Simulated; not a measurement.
## An added O started as a split pair with an Al atom in corundum Al2O3, 121 atoms, charge −1

All numbers come from an electronic-structure code (PAW, plane waves, no spin–orbit coupling) at the single k point (¼, ¼, ¼) without its symmetry partners. The atoms were relaxed with PBEsol in a fixed cell; other functionals are single points on those atoms unless said otherwise. The valence top and gap of the host come from its small cell on a dense mesh, with the band extrema sought between the mesh points, lined up by the mean potential, PBEsol gap 6.03 eV, HSE06 gap 7.99 eV. The charge correction uses an assumed dielectric constant of 10.

Relaxed structure:

```xyz
121
Lattice="9.5479 0.0000 0.0000 -4.7739 8.2687 0.0000 0.0000 0.0000 13.0136" Properties=species:S:1:pos:R:3 pbc="T T T"
Al    2.3710    1.3577    2.3931
Al    0.0162    5.5044    2.4308
Al    7.1507    1.3838    2.4351
Al    4.7257    5.4573    2.4882
Al   -0.0213    2.7322    0.2457
Al   -2.4041    6.8696    0.2592
Al    4.7423    2.7743    0.2835
Al    2.3792    6.8855    0.2603
Al    0.0160    2.7611    4.0973
Al   -2.3976    6.8817    4.0930
Al    4.7260    2.8087    4.0408
Al    2.3705    6.9081    4.1355
Al   -0.0185    2.7585    6.7611
Al   -2.4171    6.8896    6.7572
Al    4.7810    2.7536    6.7525
Al    2.3571    6.9239    6.8193
Al    9.5294    0.0096    4.5836
Al    7.1642    4.1226    4.6064
Al    4.7473    0.0159    4.5933
Al    2.3731    4.1951    4.6668
Al    4.7473    8.2498    1.9349
Al   -2.3844    4.1425    1.9217
Al   -0.0186    8.2559    1.9446
Al    2.3731    4.0705    1.8616
Al    9.5344    0.0043    8.4452
Al    7.1362    4.1374    8.4405
Al    4.7456    0.0048    8.4479
Al    2.3671    4.1414    8.4447
Al    4.7460    8.2608   11.0939
Al    7.1365    4.1282   11.1011
Al   -0.0133    8.2613   11.0965
Al    2.3674    4.1243   11.0968
Al    2.3675    1.3811    8.9234
Al   -0.0234    5.5108    8.9345
Al    7.1414    1.3811    8.9362
Al    4.7567    5.5194    8.9208
Al    2.3790    1.3800    6.2679
Al   -0.0216    5.5334    6.2826
Al    7.1435    1.3957    6.2691
Al    4.7416    5.4906    6.2435
Al    2.3570    1.3419   12.7229
Al   -0.0187    5.5072   12.7805
Al    7.1308    1.3759   12.7844
Al    4.7807    5.5118   12.7893
Al   -0.0235    2.7546   10.6073
Al   -2.4068    6.8843   10.6056
Al    4.7565    2.7461   10.6204
Al    2.3673    6.8842   10.6183
O    -3.3259    8.2641    3.2622
O    -0.9113    4.1326    3.2642
O     6.2222    0.0018    3.2665
O     4.0476    3.5912    2.4918
O     3.1018    0.0790    1.0870
O     0.7145    4.2319    1.0812
O     7.8617    0.1164    1.0923
O     5.6313    4.2837    0.9332
O    -0.7330    1.2864    3.2628
O    -3.0988    5.3897    3.2421
O     4.0130    1.2049    3.2755
O     1.6835    5.3863    3.2708
O     1.6834    2.8793    3.2574
O    -0.7332    6.9794    3.2650
O     6.4488    2.8752    3.2858
O     4.0126    7.0609    3.2527
O     0.8811    1.3454    1.0834
O    -1.4447    5.5117    1.0881
O     5.6701    1.3843    1.1021
O     3.3001    5.5113    1.0924
O     1.6381    0.1211    7.5977
O    -0.7550    4.2495    7.6020
O     6.4046    0.1247    7.6199
O     4.0218    4.2465    7.6053
O     0.7288    1.4976    5.4280
O    -1.6682    5.6329    5.4340
O     5.4870    1.4926    5.4346
O     2.9828    5.7109    5.6077
O    -1.4444    2.7532    5.4396
O    -3.8777    6.8809    5.4254
O     3.3004    2.7541    5.4355
O     0.8808    6.9205    5.4445
O    -0.7597    1.4815   11.9330
O    -3.1245    5.6448   11.9047
O     4.0285    1.4723   11.9095
O     1.6385    5.6154   11.9401
O     7.8753    2.8712    9.7725
O     5.4823    7.0097    9.7734
O     3.0974    2.8684    9.7683
O     0.7081    7.0027    9.7787
O     2.9842    2.5549    0.9212
O     0.7288    6.7683    1.1002
O     7.8799    2.6327    1.0942
O     5.4872    6.7729    1.0942
O     3.8296    1.3821    7.6024
O     1.4147    5.5280    7.6414
O     8.6089    1.3791    7.6079
O     6.2162    5.5339    7.6286
O     1.6388    2.6499    7.6012
O    -0.7598    6.7838    7.6085
O     6.4238    2.6204    7.6368
O     4.0288    6.7930    7.6319
O     0.7144    4.0339    5.4474
O    -1.6862    8.1494    5.4359
O     5.6316    3.9814    5.5945
O     3.1021    8.1867    5.4416
O     1.4150    2.7379   11.9010
O    -0.9391    6.8865   11.9344
O     6.2163    2.7315   11.9132
O     3.8297    6.8835   11.9399
O    -1.4853    8.2647    9.7628
O     0.9051    4.1326    9.7706
O     8.0626    0.0006    9.7786
O     5.6782    4.1327    9.7704
O     0.7085    1.2630    9.7633
O    -1.6724    5.3946    9.7695
O     5.4825    1.2560    9.7684
O     3.0976    5.3974    9.7733
O    -0.7547    4.0158   11.9396
O    -3.1431    8.1406   11.9220
O     4.0220    4.0189   11.9357
O     1.6385    8.1442   11.9438
O     4.0469    4.6761    4.0380
```

Chemical potentials μ are those of reference phases of the elements at zero temperature by the same functional (the usual solids, diamond for C, grey Sn, and the molecules H2, N2, O2, F2, Cl2, Br2 and S8).

```csv
functional,E(defect) − E(host) − Σ nμ + q·E_VBM (eV),monopole (eV),alignment (eV),formation energy at E_F = VBM (eV),moment (μB),"wall time, shared host"
PBEsol,6.88,0.19,-0.10,6.97,1.0,14 s on NVIDIA GB200 (relaxation)
HSE06,8.55,0.19,-0.10,8.64,1.0,43 s on NVIDIA GB200
```

HSE06 one-electron levels near the gap (the ten most localised at most), from the host's valence top, not corrected for the charge's images:

| level (eV) | spin | filling | atoms sharing it | element of the atom with most weight |
| --- | --- | --- | --- | --- |
| -0.22 | down | 1.00 | 53.6 | spread |
| -0.15 | up | 1.00 | 55.1 | spread |
| -0.13 | down | 1.00 | 51.0 | spread |
| 0.20 | down | 1.00 | 9.1 | O |
| 0.55 | up | 1.00 | 7.7 | O |
| 0.57 | up | 1.00 | 7.3 | O |
| 0.76 | down | 1.00 | 6.9 | O |
| 0.79 | down | 1.00 | 6.7 | O |
| 1.78 | up | 1.00 | 3.5 | O |
| 5.53 | down | 0.00 | 3.0 | O |

All elements are taken at their own reference at once; growth conditions shift these energies, within the limits that competing phases set.

One k point and a cell of this size can leave errors of several tenths of an eV in such numbers.
